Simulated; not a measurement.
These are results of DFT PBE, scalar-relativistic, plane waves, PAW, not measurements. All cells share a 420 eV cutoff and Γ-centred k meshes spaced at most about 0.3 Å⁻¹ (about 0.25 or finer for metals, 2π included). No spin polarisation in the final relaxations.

These are static total energies at zero pressure. All come from trial cells, and lower structures may exist.

Question: Order these relaxed structures of Na₂Be₆Ag by energy, lowest first, with the energy over the lowest of them.
A.

```cif
data_structure
_symmetry_space_group_name_H-M 'C2/m'
_symmetry_Int_Tables_number 12
_cell_length_a 7.4623
_cell_length_b 5.6454
_cell_length_c 6.3349
_cell_angle_alpha 90.000
_cell_angle_beta 116.234
_cell_angle_gamma 90.000
_cell_volume 239.39
loop_
_atom_site_label
_atom_site_type_symbol
_atom_site_symmetry_multiplicity
_atom_site_Wyckoff_symbol
_atom_site_fract_x
_atom_site_fract_y
_atom_site_fract_z
_atom_site_occupancy
Na1 Na 4 i 0.19795 0.50000 0.13955 1
Be1 Be 4 i 0.84402 0.50000 0.38004 1
Be2 Be 8 j 0.08893 0.81153 0.40792 1
Ag1 Ag 2 a 0.00000 0.00000 0.00000 1
```

B.

```cif
data_structure
_symmetry_space_group_name_H-M 'Fm-3m'
_symmetry_Int_Tables_number 225
_cell_length_a 8.0272
_cell_length_b 8.0272
_cell_length_c 8.0272
_cell_angle_alpha 90.000
_cell_angle_beta 90.000
_cell_angle_gamma 90.000
_cell_volume 517.24
loop_
_atom_site_label
_atom_site_type_symbol
_atom_site_symmetry_multiplicity
_atom_site_Wyckoff_symbol
_atom_site_fract_x
_atom_site_fract_y
_atom_site_fract_z
_atom_site_occupancy
Na1 Na 8 c 0.25000 0.75000 0.75000 1
Be1 Be 24 e 0.30348 0.00000 0.00000 1
Ag1 Ag 4 a 0.00000 0.00000 0.00000 1
```

Answer: A (0 meV/atom), B (330 meV/atom). Forms: A C2/m; B Fm-3m. Counting all near atoms (those within 1.25 times the shortest distance at each site; a plus sign parts nearer from farther groups; a slash parts the counts of unlike sites): A has Na 14, Be 7/5+3, Ag 8+4; B has Na 12+4, Be 5, Ag 6. Even the lowest lies +0.28 eV/atom against the elements.

Cells relaxed within their symmetry can be saddle points. The C2/m cell of Na2Be6Ag came from shaking the Fm-3m one. Some candidate types were left out of the draw beforehand, so a known form may be missing.

Timing: of two of the runs behind this (PBE cell relaxation; inputs of 9 atoms), the shorter took 15 s of wall time and the longer 3 min, on one thread of Intel Xeon Platinum 8488C (Sapphire Rapids). Launch command: `dft run input.yaml --threads 1 --pin off --max-ram 2048MiB --backend cpu --events-out ev --progress --plain --runs-dir out`. The hosts were shared, so the times are rough. The program was a development build.
